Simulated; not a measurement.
A plane-wave DFT run (scalar-relativistic PAW potentials unless the input names others): input and command.

```yaml
crystal:
  lattice:
    - [-2.9755000361, 2.9755000361, 2.9755000361]
    - [2.9755000361, -2.9755000361, 2.9755000361]
    - [2.9755000361, 2.9755000361, -2.9755000361]
  atoms:
    - { symbol: Cd, position: [0.0, 0.0, 0.0] }
    - { symbol: P, position: [0.5, 0.5, 0.5] }
    - { symbol: P, position: [0.5, 0.0, 0.0] }
    - { symbol: P, position: [0.0, 0.0, 0.5] }
    - { symbol: P, position: [0.0, 0.5, 0.0] }
basis:
  ecutwfc: "250 eV"
kpoints:
  mp_grid: { grid: [10, 10, 10] }
hamiltonian:
  xc: pbe
  dispersion: d4
scf:
  occupations: { method: tetrahedron_uncorrected }
output:
  forces: true
  eigenvalues: true
  stress: true
```

```bash
dft run input.yaml --threads 1 --pin off --max-ram 2560MiB --backend cpu --events-out ev --progress --plain --runs-dir out
```

Abridged log:
```
Warning: basis.ecutwfc = 250 eV is below the records' recommended 420 eV, and the density's cutoff is lower with it unless basis.ecutrho_ratio is high enough to keep the records' density cutoff: compare with a run at a higher cutoff
Basis set: ecut = 250 eV, 959 PW (Γ), exchange–correlation on 54×54×54 points (8 copies of the dense FFT grid, shifted against one another)
Bands: 25, of which v1, the nominal top of the filled ones, is band 20 counted from 1 (19 counted from 0)
Symmetry: 48 space group operations
k-points: 47 of 1000
SCF iter   1: F=—  HF=-11271.820075 eV  |F-HF|=—  |Δ(HF+E_count)|=         —  Δρ=1.85e-2  dr2=1.50e-1  ethr=1.77e-3  ⟨swp⟩=9.0  Hψ=6538  notcnv=0
SCF iter   2: F=—  HF=-11271.755195 eV  |F-HF|=—  |Δ(HF+E_count)|=   6.49e-2  Δρ=5.23e-3  dr2=6.90e-3  ethr=3.74e-4  ⟨swp⟩=2.0  Hψ=2673  notcnv=0  defer=14
SCF iter   3: F=—  HF=-11271.758427 eV  |F-HF|=—  |Δ(HF+E_count)|=   3.23e-3  Δρ=2.10e-3  dr2=2.29e-3  ethr=1.73e-5  ⟨swp⟩=2.3  Hψ=2323  notcnv=0  defer=20
SCF iter   4: F=—  HF=-11271.759194 eV  |F-HF|=—  |Δ(HF+E_count)|=   7.67e-4  Δρ=2.89e-4  dr2=3.21e-5  ethr=5.72e-6  ⟨swp⟩=2.4  Hψ=1956  notcnv=0  defer=20
SCF iter   5: F=—  HF=-11271.759162 eV  |F-HF|=—  |Δ(HF+E_count)|=   3.21e-5  Δρ=3.52e-5  dr2=1.61e-6  ethr=8.03e-8  ⟨swp⟩=2.8  Hψ=2114  notcnv=0  defer=20
SCF iter   6: F=—  HF=-11271.759163 eV  |F-HF|=—  |Δ(HF+E_count)|=   1.13e-6  Δρ=1.04e-5  dr2=2.41e-7  ethr=2.50e-10  ⟨swp⟩=6.5  Hψ=4773  notcnv=0
SCF iter   7: F=-11271.759163 eV  HF=-11271.759163 eV  |F-HF|=7.67e-9  |Δ(HF+E_count)|=   2.24e-7  Δρ=2.82e-6  dr2=1.51e-8  ethr=2.50e-10  ⟨swp⟩=4.9  Hψ=4217  notcnv=0
SCF 1 converged in 7 iterations: F = -11271.759163 eV  dr2 = 1.51e-8
SCF converged after 7 iterations
Free energy (F): -11271.759163 eV
Harris-Foulkes:  -11271.759163 eV  (|F-HF|=7.67e-9)
Internal energy: -11271.758609 eV  (E = F + TS)
E sigma→0 (E₀):  -11271.759163 eV
Entropy (-TS):   -0.000555 eV (-0.111 meV/atom)
Fermi energy:    7.658476 eV
  E_disp       = -1.819678  (pairwise vdW)
--- Forces (eV/Å), atoms counted from 1 ---
  atom   1  Cd     0.00000000     0.00000000     0.00000000
  atom   2  P      0.00000000     0.00000000     0.00000000
  atom   3  P      0.00000000     0.00000000     0.00000000
  atom   4  P      0.00000000     0.00000000     0.00000000
  atom   5  P      0.00000000     0.00000000     0.00000000
--- Stress (GPa, compression-positive) ---
       -2.350970       0.000000       0.000000
        0.000000      -2.350970       0.000000
        0.000000       0.000000      -2.350970
  P = ⅓ Tr σ = -2.3510 GPa (-23.510 kbar)
```

Apart from outputs, empty bands and the relaxation, which only the reference makes, the input differs from a reference run on usual settings in scf.occupations.width: 0.1 → not typed; scf.occupations.method: "gaussian" → "tetrahedron_uncorrected"; basis.ecutwfc: 420 → "250 eV"; hamiltonian.dispersion: not typed → "d4". The reference, at the same geometry, ended its own course with pressure 0.03 GPa, largest force 0.000 eV/Å, no gap on the mesh. This run converged in 7 SCF iterations with an energy at zero smearing 118 meV/atom above the reference's (the Hamiltonian itself differs), pressure -2.35 GPa, largest force 0.000 eV/Å, no gap on the mesh. Its cutoff is looser than usual. The Hamiltonian differs as well, so the change in the result can't be put down to that alone.

The run took 3.2 s on 1 thread of Arm Neoverse V2, with other jobs on the host, peak memory 0.32 GiB.